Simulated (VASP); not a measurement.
# Settings for BN: gap renormalisation by electron-phonon coupling

BN, F-43m (no. 216), 2 atoms in the cell. PBE, electron-phonon self-energy by perturbation theory (Fan-Migdal and Debye-Waller); PAW potentials N, B (PBE set). VASP 6.6.1.

Wanted: zero-point change of the fundamental gap within 12 %; change of the fundamental gap at 300 K within 12 %.

The series start from Empty bands in the sum (ELPH_NBANDS): all (-2); Cutoff of the last step (eV), with NGX, NGY, NGZ typed as the potential's grid: 520; Dense mesh (KPOINTS_ELPH): 7x7x7; ELPH_SELFEN_DELTA: 0.01; SCF mesh of the last step: 9x9x9; Supercell: 3x3x3; KPOINTS_OPT_MODE: 2; ENCUTLR: 50. Each series keeps the choices made before it, and each single choice may use up half of a tolerance.

## Empty bands in the sum (ELPH_NBANDS)

| Empty bands in the sum (ELPH_NBANDS) | Zero-point change of the fundamental gap (meV) | Change of the fundamental gap at 300 K (meV) | Time of the last step (s) |
|---|---|---|---|
| 8 per atom | -375.6 | -389.4 | 4.1 |
| 25 per atom | -323.2 | -332.9 | 5.5 |
| 80 per atom | -328.5 | -336.8 | 11 |
| all (-2) (reference) | -347 | -357.6 | 18 |

Chosen: 80 per atom, the loosest value from which every tighter one stays within half of the tolerance.

## Cutoff of the last step (eV), with NGX, NGY, NGZ typed as the potential's grid

| Cutoff of the last step (eV), with NGX, NGY, NGZ typed as the potential's grid | Zero-point change of the fundamental gap (meV) | Change of the fundamental gap at 300 K (meV) | Time of the last step (s) |
|---|---|---|---|
| 280 | -347.3 | -358.2 | 10 |
| 340 | -322.7 | -330.5 | 10 |
| 400 | -319.9 | -327.7 | 10 |
| 460 | -328 | -336.3 | 10 |
| 520 (reference) | -328.5 | -336.8 | 11 |

Chosen: 340.

## Dense mesh (KPOINTS_ELPH)

| Dense mesh (KPOINTS_ELPH) | Zero-point change of the fundamental gap (meV) | Change of the fundamental gap at 300 K (meV) | Time of the last step (s) |
|---|---|---|---|
| 4x4x4 | -361.3 | -366.9 | 5.6 |
| 6x6x6 | -294.2 | -301.1 | 6.8 |
| 7x7x7 | -322.7 | -330.5 | 10 |
| 9x9x9 | -311.4 | -319.7 | 19 |
| 12x12x12 | -304.1 | -313.4 | 40 |
| 15x15x15 (reference) | -321.5 | -330.2 | 76 |

Chosen: 7x7x7.

## ELPH_SELFEN_DELTA

| ELPH_SELFEN_DELTA | Zero-point change of the fundamental gap (meV) | Change of the fundamental gap at 300 K (meV) | Time of the last step (s) |
|---|---|---|---|
| 0.2 | -282.4 | -289.9 | 10 |
| 0.1 | -302.3 | -310 | 11 |
| 0.05 | -315.3 | -323.1 | 11 |
| 0.02 | -321.6 | -329.3 | 12 |
| 0.01 (reference) | -322.7 | -330.5 | 10 |

Chosen: 0.05.

## SCF mesh of the last step

| SCF mesh of the last step | Zero-point change of the fundamental gap (meV) | Change of the fundamental gap at 300 K (meV) | Time of the last step (s) |
|---|---|---|---|
| 4x4x4 | -315 | -322.7 | 11 |
| 6x6x6 | -315.3 | -323 | 11 |
| 7x7x7 | -315.3 | -323.1 | 11 |
| 9x9x9 | -315.3 | -323.1 | 11 |
| 13x13x13 (reference) | -315.3 | -323.1 | 11 |

Chosen: 4x4x4.

## Supercell

| Supercell | Zero-point change of the fundamental gap (meV) | Change of the fundamental gap at 300 K (meV) | Time of the last step (s) |
|---|---|---|---|
| 3x3x3 | -315 | -322.7 | 11 |
| 4x4x4 (reference) | -317.5 | -324.9 | 10 |

Chosen: 3x3x3.

## ENCUTLR

| ENCUTLR | Zero-point change of the fundamental gap (meV) | Change of the fundamental gap at 300 K (meV) | Time of the last step (s) |
|---|---|---|---|
| 10 | -287.9 | -295.6 | 8.3 |
| 20 | -298.4 | -306.2 | 8.5 |
| 30 | -308.2 | -315.9 | 8.4 |
| 50 | -315 | -322.7 | 11 |
| 80 (reference) | -317.6 | -325.4 | 8.9 |

Chosen: 30.

## All choices together

| Input | Zero-point change of the fundamental gap (meV) | Change of the fundamental gap at 300 K (meV) |
|---|---|---|
| explicit switches alone: default bands, mesh and broadening (naive) | -333 | -340.4 |
| chosen settings | -308.2 | -315.9 |
| reference settings throughout | -326.1 | -333.6 |

The tolerance is met.

## The input

INCAR.step1:
```
SYSTEM = BN
PREC     = Accurate       ! precision mode
ENCUT    = 520            ! plane-wave cutoff, eV
EDIFF    = 1E-8           ! SCF threshold, eV
LREAL    = .False.        ! projectors in reciprocal space
LASPH    = .True.         ! aspherical terms in the spheres
LWAVE    = .False.        ! write WAVECAR
LCHARG   = .False.        ! write CHGCAR
ALGO     = Normal         ! electronic algorithm
NELM     = 100            ! most SCF steps
ISMEAR   = 0              ! smearing method
SIGMA    = 0.01           ! smearing width, eV
EFERMI   = MIDGAP       
GGA      = PE             ! functional
IBRION   = 2              ! ionic algorithm
ISIF     = 3              ! what is computed and relaxed
NSW      = 60             ! ionic steps
EDIFFG   = -0.001         ! ionic threshold
```

INCAR.step2, as INCAR.step1 but for:
```
- IBRION = 2
- ISIF = 3
- NSW = 60
- EDIFFG = -0.001
+ LEPSILON = .True.
```

INCAR.step3:
```
SYSTEM = BN
PREC     = Accurate       ! precision mode
ENCUT    = 520            ! plane-wave cutoff, eV
EDIFF    = 1E-7           ! SCF threshold, eV
LREAL    = .False.        ! projectors in reciprocal space
LASPH    = .True.         ! aspherical terms in the spheres
LWAVE    = .False.        ! write WAVECAR
LCHARG   = .False.        ! write CHGCAR
ALGO     = Normal         ! electronic algorithm
NELM     = 100            ! most SCF steps
ISMEAR   = 0              ! smearing method
SIGMA    = 0.01           ! smearing width, eV
EFERMI   = MIDGAP       
GGA      = PE             ! functional
IBRION   = 6              ! ionic algorithm
NFREE    = 2            
POTIM    = 0.015          ! step
NSW      = 1              ! ionic steps
ELPH_POT_GENERATE= .True.       
ELPH_POT_LATTICE= 0.0000000000 1.8127103825 1.8127103825 1.8127103825 0.0000000000 1.8127103825 1.8127103825 1.8127103825 0.0000000000
PHON_DIELECTRIC= 4.61440 0.00000 0.00000 0.00000 4.61440 0.00000 0.00000 0.00000 4.61440
PHON_BORN_CHARGES= -1.91136 0.00000 0.00000 0.00000 -1.91136 0.00000 0.00000 0.00000 -1.91136 1.91136 0.00000 0.00000 0.00000 1.91136 0.00000 0.00000 0.00000 1.91136
KPAR     = 2             
```

INCAR.step4:
```
SYSTEM = BN
PREC     = Accurate       ! precision mode
ENCUT    = 340            ! plane-wave cutoff, eV
EDIFF    = 1E-8           ! SCF threshold, eV
LREAL    = .False.        ! projectors in reciprocal space
LASPH    = .True.         ! aspherical terms in the spheres
LWAVE    = .False.        ! write WAVECAR
LCHARG   = .False.        ! write CHGCAR
ALGO     = Normal         ! electronic algorithm
NELM     = 100            ! most SCF steps
ISMEAR   = 0              ! smearing method
SIGMA    = 0.01           ! smearing width, eV
EFERMI   = MIDGAP       
GGA      = PE             ! functional
ELPH_MODE= RENORM       
ELPH_IGNORE_IMAG_PHONONS= .True.       
ELPH_SELFEN_TEMPS= 0 100 200 300 400 500 600
ELPH_SELFEN_DELTA= 0.05         
KPAR     = 8            
ELPH_NBANDS= 164          
KPOINTS_OPT_MODE= 2            
ENCUTLR  = 30           
NGX      = 20           
NGY      = 20           
NGZ      = 20            
```

KPOINTS.step1:
```
k-points
0
Gamma
  14 14 14
```

KPOINTS.step2:
```
k-points
0
Gamma
  16 16 16
```

KPOINTS.step3:
```
Automatic mesh
0
Gamma
  2 2 2
  0 0 0
```

KPOINTS.step4:
```
Automatic mesh
0
Gamma
  4 4 4
  0 0 0
```

KPOINTS_ELPH:
```
Automatic mesh
0
Gamma
  7 7 7
  0 0 0
```

POSCAR.step1:
```
BN
1.0
    0.0000000000      1.8130010000      1.8130010000
    1.8130010000      0.0000000000      1.8130010000
    1.8130010000      1.8130010000      0.0000000000
N B
1 1
Direct
    0.2500000000      0.2500000000      0.2500000000
    0.0000000000      0.0000000000      0.0000000000
```

POSCAR.step2:
```
N  B
 1.0000000000000000
    -0.0000000000000000    1.8127103825017314    1.8127103825017314
     1.8127103825017314    0.0000000000000000    1.8127103825017314
     1.8127103825017314    1.8127103825017314    0.0000000000000000
 N   B
   1   1
Direct
  0.2500000000000000  0.2500000000000000  0.2500000000000000
  0.0000000000000000  0.0000000000000000 -0.0000000000000000
```

POSCAR.step3:
```
N  B
 1.0000000000000000
     0.0000000000000000    5.4381311475051941    5.4381311475051941
     5.4381311475051941    0.0000000000000000    5.4381311475051941
     5.4381311475051941    5.4381311475051941    0.0000000000000000
 N   B
  27  27
Direct
  0.0833333333333333  0.0833333333333333  0.0833333333333333
  0.0833333333333333  0.0833333333333333  0.4166666666666667
  0.0833333333333333  0.0833333333333333  0.7499999999999999
  0.0833333333333333  0.4166666666666667  0.0833333333333333
  0.0833333333333334  0.4166666666666666  0.4166666666666666
  0.0833333333333333  0.4166666666666667  0.7499999999999999
  0.0833333333333334  0.7499999999999999  0.0833333333333333
  0.0833333333333331  0.7499999999999999  0.4166666666666669
  0.0833333333333333  0.7499999999999999  0.7499999999999999
  0.4166666666666667  0.0833333333333333  0.0833333333333333
  0.4166666666666666  0.0833333333333334  0.4166666666666666
  0.4166666666666667  0.0833333333333333  0.7499999999999999
  0.4166666666666666  0.4166666666666666  0.0833333333333334
  0.4166666666666666  0.4166666666666666  0.4166666666666666
  0.4166666666666667  0.4166666666666667  0.7499999999999999
  0.4166666666666667  0.7499999999999999  0.0833333333333333
  0.4166666666666665  0.7499999999999999  0.4166666666666668
  0.4166666666666667  0.7499999999999999  0.7499999999999999
  0.7499999999999999  0.0833333333333334  0.0833333333333333
  0.7499999999999999  0.0833333333333331  0.4166666666666669
  0.7499999999999999  0.0833333333333333  0.7499999999999999
  0.7499999999999999  0.4166666666666667  0.0833333333333333
  0.7499999999999999  0.4166666666666665  0.4166666666666668
  0.7499999999999999  0.4166666666666667  0.7499999999999999
  0.7499999999999999  0.7499999999999999  0.0833333333333333
  0.7499999999999999  0.7499999999999999  0.4166666666666667
  0.7499999999999999  0.7499999999999999  0.7499999999999999
  0.0000000000000000  0.0000000000000000 -0.0000000000000000
  0.0000000000000000  0.0000000000000000  0.3333333333333333
  0.0000000000000000  0.0000000000000000  0.6666666666666666
  0.0000000000000000  0.3333333333333333 -0.0000000000000000
 -0.0000000000000001  0.3333333333333331  0.3333333333333334
 -0.0000000000000002  0.3333333333333331  0.6666666666666669
  0.0000000000000000  0.6666666666666666 -0.0000000000000000
 -0.0000000000000001  0.6666666666666667  0.3333333333333334
 -0.0000000000000002  0.6666666666666663  0.6666666666666667
  0.3333333333333333  0.0000000000000000 -0.0000000000000000
  0.3333333333333331 -0.0000000000000001  0.3333333333333334
  0.3333333333333331 -0.0000000000000002  0.6666666666666669
  0.3333333333333333  0.3333333333333333 -0.0000000000000000
  0.3333333333333333  0.3333333333333333  0.3333333333333333
  0.3333333333333332  0.3333333333333332  0.6666666666666667
  0.3333333333333333  0.6666666666666666 -0.0000000000000000
  0.3333333333333332  0.6666666666666667  0.3333333333333333
  0.3333333333333334  0.6666666666666666  0.6666666666666666
  0.6666666666666666  0.0000000000000000 -0.0000000000000000
  0.6666666666666667 -0.0000000000000001  0.3333333333333334
  0.6666666666666663 -0.0000000000000002  0.6666666666666667
  0.6666666666666666  0.3333333333333333 -0.0000000000000000
  0.6666666666666667  0.3333333333333332  0.3333333333333333
  0.6666666666666666  0.3333333333333334  0.6666666666666666
  0.6666666666666666  0.6666666666666666 -0.0000000000000000
  0.6666666666666666  0.6666666666666666  0.3333333333333334
  0.6666666666666666  0.6666666666666666  0.6666666666666666
```

Commands (each step's output is kept before the next begins):
```
cat potpaw_PBE.64/N/POTCAR potpaw_PBE.64/B/POTCAR > POTCAR
cp INCAR.step1 INCAR
cp KPOINTS.step1 KPOINTS
cp POSCAR.step1 POSCAR
mpirun -np 8 vasp_std > vasp.out
cp CONTCAR POSCAR
cp INCAR.step2 INCAR
cp KPOINTS.step2 KPOINTS
cp POSCAR.step2 POSCAR
mpirun -np 8 vasp_std > vasp.out
cp INCAR.step3 INCAR
cp KPOINTS.step3 KPOINTS
cp POSCAR.step3 POSCAR
mpirun -np 8 vasp_std > vasp.out
cp CONTCAR_ELPH POSCAR
cp INCAR.step4 INCAR
cp KPOINTS.step4 KPOINTS
mpirun -np 8 vasp_std > vasp.out
```

Limits: In a polar crystal the result changes slowly with the q mesh; points of the mesh where the interpolated phonons come out imaginary (near Gamma, with a small supercell) are skipped; the gap is that between points of the mesh, which can miss the true band edges.

The chosen input took VASP 6.6.1 611 s on 8 cores (AMD EPYC 9R45 (Zen 5)), a shared host.

## An input that fails: zero broadening gives no real part

It runs to its end, but against the unchanged starting input it is off by 110 % in the zero-point change of the fundamental gap, 111 % in the change of the fundamental gap at 300 K.

Changes against the starting input:
```
(step 4)
- ELPH_SELFEN_DELTA = 0.01
+ ELPH_SELFEN_DELTA = 0.0
```
